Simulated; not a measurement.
## Relaxing EuN in the rocksalt type

First guess:

```xyz
2
Lattice="0.0000 2.5101 2.5101 2.5101 0.0000 2.5101 2.5101 2.5101 0.0000" Properties=species:S:1:pos:R:3 pbc="T T T"
Eu    0.0000    0.0000    0.0000
N     2.5101    2.5101    2.5101
```

The calculation used an electronic-structure code, DFT, PBE, PAW with the program's default frozen-core files, scalar-relativistic.

Cell and atoms relax within the symmetry of the start on a 11×11×11 k mesh with 0.05 eV Fermi–Dirac smearing, from parallel moments.

The start is built from a prototype, known or not as a phase of this compound; the cutoff is 420 eV.

Semilocal functionals without a Hubbard term describe localised f shells poorly; where the shell is localised, the real material differs.

No spin–orbit coupling, which matters for the heavy atoms here.

The magnetic state is the one reached from parallel moments; other orders may lie lower.

Question: What is the pressure of the first guess?

Answer: 1.56 GPa.

Question: What does it relax to?

Answer: a = 5.042 Å, b = 5.042 Å, c = 5.042 Å, α = 90.00°, β = 90.00°, γ = 90.00° (conventional cell), 16.02 Å³ per atom:
```cif
data_structure
_symmetry_space_group_name_H-M 'Fm-3m'
_symmetry_Int_Tables_number 225
_cell_length_a 5.0418
_cell_length_b 5.0418
_cell_length_c 5.0418
_cell_angle_alpha 90.000
_cell_angle_beta 90.000
_cell_angle_gamma 90.000
_cell_volume 128.16
loop_
_atom_site_label
_atom_site_type_symbol
_atom_site_symmetry_multiplicity
_atom_site_Wyckoff_symbol
_atom_site_fract_x
_atom_site_fract_y
_atom_site_fract_z
_atom_site_occupancy
Eu1 Eu 4 a 0.00000 0.00000 0.00000 1
N1 N 4 b 0.50000 0.00000 0.00000 1
```

Question: How much energy does the relaxation release?

Answer: 1 meV/atom.

Question: What moment does the relaxed primitive cell (2 atoms) carry?

Answer: 6.00 μB.

Time and hardware: the run behind this (2 atoms in its input) took 19 s of wall time on one thread (processor not recorded). The program was a development build.
